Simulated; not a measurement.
# YN: a single-point run

The task is a single-point run on YN. The structure is shown as the input types it. The cell is built on a prototype (zincblende) and needn't be the phase found in nature.

Program: an electronic-structure code. Level of theory: density functional or hybrid calculation with the settings of its input, plane waves (as first typed). These are calculated values, not measurements.

4 further runs of the same task are left out: 2 for a known fault of the program, 2 that didn't finish.

**1. The system as given**

Symmetry: F-43m, No. 216, cubic system. Conventional cell: a = 5.267 Å, b = 5.267 Å, c = 5.267 Å, α = 90.00°, β = 90.00°, γ = 90.00°. Y (site symmetry -43m) has 4 N at 2.28 Å as nearest neighbours. Around N (site symmetry -43m) lie 4 Y at 2.28 Å.

As a file:

```
CELL_PARAMETERS angstrom
0.00000 2.63372 2.63372
2.63372 0.00000 2.63372
2.63372 2.63372 0.00000
ATOMIC_POSITIONS crystal
Y 0.00000 0.00000 0.00000
N 0.25000 0.25000 0.25000
```

**2. The calculation**

input.yaml reads:

```yaml
crystal:
  lattice:
    - [0.0, 2.6337218772, 2.6337218772]
    - [2.6337218772, 0.0, 2.6337218772]
    - [2.6337218772, 2.6337218772, 0.0]
  atoms:
    - { symbol: "Y", position: [0.0, 0.0, 0.0] }
    - { symbol: "N", position: [0.25, 0.25, 0.25] }
kpoints:
  mp_grid: { grid: [4, 4, 4] }
hamiltonian:
  xc: hse06
scf:
  occupations: { method: fixed }
  n_extra_bands: 4
  convergence: { dr2_threshold: 1.0 }
  max_iter: 77
output:
  forces: true
  stress: true
  eigenvalues: true
```

The run is started by

```console
> dft run input.yaml --threads 4 --pin off --max-ram 3686MiB --backend cpu --events-out ev --progress --plain --runs-dir out
```

**Question.** How will this run end, and is anything wrong with its input?

The program finished normally, with warnings (force scf threshold loose, stress exchange threshold loose, stress scf threshold loose). Its log warns: «scf.convergence.dr2_threshold = 1e0 eV is looser than this run's default, which is 1e-7 eV or tighter. The error in the forces grows as the threshold's square root ...»

The threshold asked is loose, but the program put off the close and ended at dr2 = 5.0e-10, so little accuracy was lost here.

Run again and compare: delete scf.convergence.dr2_threshold (the default then holds).

Cost: two timed runs behind this (inputs of 2 atoms) needed 22 s of wall time each, on 4 threads (processor not recorded). Of these: HSE06 single point, 22 s. The program was a development build.
